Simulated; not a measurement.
Method: DFT PBE, scalar-relativistic, plane waves, PAW, and for the lanthanide a 4f-in-core norm-conserving potential. All cells share a 660 eV cutoff and Γ-centred k meshes spaced at most about 0.3 Å⁻¹ (about 0.25 or finer for metals, 2π included). No spin polarisation.

Temperature and zero-point effects are left out.

Task: Order these relaxed structures of PrBe3Si by energy, lowest first, with the energy over the lowest of them.
A.

Space group I-4m2 (No. 119). a = 3.823 Å, b = 3.823 Å, c = 9.945 Å, α = 90.00°, β = 90.00°, γ = 90.00°
```
atom  site  symmetry       x       y       z
  Pr    2a      -4m2  0.0000  0.0000  0.0000
  Be    4e      2mm. 0.5000  0.5000  0.1207
  Be    2c      -4m2  0.0000  0.5000  0.2500
  Si    2d      -4m2  0.5000  0.0000  0.2500
```

B.

Space group I4mm (No. 107). a = 3.942 Å, b = 3.942 Å, c = 9.458 Å, α = 90.00°, β = 90.00°, γ = 90.00°
```csv
atom,site,symmetry,x,y,z
Pr,2a,4mm,0.0000,0.0000,0.0206
Be,2a,4mm,0.0000,0.0000,0.3956
Be,4b,2mm.,0.5000,0.0000,0.2764
Si,2a,4mm,0.5000,0.5000,0.1460
```

Result: B (0 meV/atom), A (21 meV/atom). Counting Be or Pr atoms around Si (for each partner element, those within 1.25 times its shortest distance or 1.15 times the sum of covalent radii, where it is the nearest in units of that sum or under 1.3; a plus sign parts groups by distance over the sum of covalent radii): B has Si 4+6; A has Si 8+4. Both come from invented guesses.

For metals, differences of a few meV/atom aren't resolved. Cells relaxed within their symmetry can be saddle points. Some structure types and database cells were kept out of the candidates from the start, so a known form may be missing.

The lanthanide is trivalent by construction, without f bands, f moments or other valences.
